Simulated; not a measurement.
All numbers below come from an electronic-structure code, DFT PBE, scalar-relativistic, plane waves, PAW. Settings: cutoff 420 eV, Γ-centred meshes spaced at most about 0.3 Å⁻¹, and about 0.25 Å⁻¹ or finer for metals (2π included), Gaussian smearing. No spin polarisation.

Each guess is relaxed in cell and atoms at zero pressure, on a coarse mesh first where it starts far from rest and then on a converged one. The steps can't lower the symmetry of the start, but it can rise. Energies are static (0 K, no zero-point motion).

Two unrelaxed guesses for Sc2InAs3:

A.

```
CELL_PARAMETERS angstrom
6.22737 0.00000 0.00000
-3.11369 5.39306 0.00000
0.00000 0.00000 7.81164
ATOMIC_POSITIONS crystal
Sc 0.33333 0.66667 0.00000
Sc 0.66667 0.33333 0.50000
Sc 0.66667 0.33333 0.00000
Sc 0.33333 0.66667 0.50000
In 0.00000 0.00000 0.00000
In 0.00000 0.00000 0.50000
As 0.48000 0.99000 0.25000
As 0.49000 0.48000 0.75000
As 0.01000 0.49000 0.25000
As 0.52000 0.01000 0.75000
As 0.51000 0.52000 0.25000
As 0.99000 0.51000 0.75000
```

B.

```
CELL_PARAMETERS angstrom
4.29285 0.00000 0.00000
-2.14643 3.71772 0.00000
0.00000 0.00000 8.02365
ATOMIC_POSITIONS crystal
Sc 0.66667 0.33333 0.23545
Sc 0.66667 0.33333 0.76455
In 0.00000 0.00000 0.00000
As 0.00000 0.00000 0.50000
As 0.33333 0.66667 0.00000
As 0.33333 0.66667 0.50000
```

Question: Where do they end, and which end is lower?

Answer: A ends lower, by 0.51 eV/atom. A: P6_3/m at 21.9 Å³/atom → P6_3/mcm at 22.2 Å³/atom; B: P-6m2 at 21.3 Å³/atom → P-6m2 at 21.8 Å³/atom. Counting As atoms around In and Sc (those within 1.25 times the shortest such distance or 1.15 times the sum of covalent radii, 1.27 where that leaves under three), the end of A has Sc 6, In 6 and the end of B has Sc 9, In 3. End of A. Conventional cell: a = 6.799 Å, c = 6.662 Å. Around Sc lie 6 As at 2.76 Å; around In lie 6 As at 2.92 Å and 2 In at 3.33 Å; As is surrounded by 4 Sc at 2.76 Å and 2 In at 2.92 Å. End of B. Conventional cell: a = 4.583 Å, c = 7.180 Å. Sc is surrounded by 6 As at 3.08 Å, 1 Sc at 3.14 Å, 3 As at 3.33 Å and 3 In at 3.33 Å; around In lie 3 As at 2.65 Å and 6 Sc at 3.33 Å; As on its first site is surrounded by 3 As at 2.65 Å and 6 Sc at 3.08 Å; 2 more sites not described.

Ends held by symmetry can be saddle points.
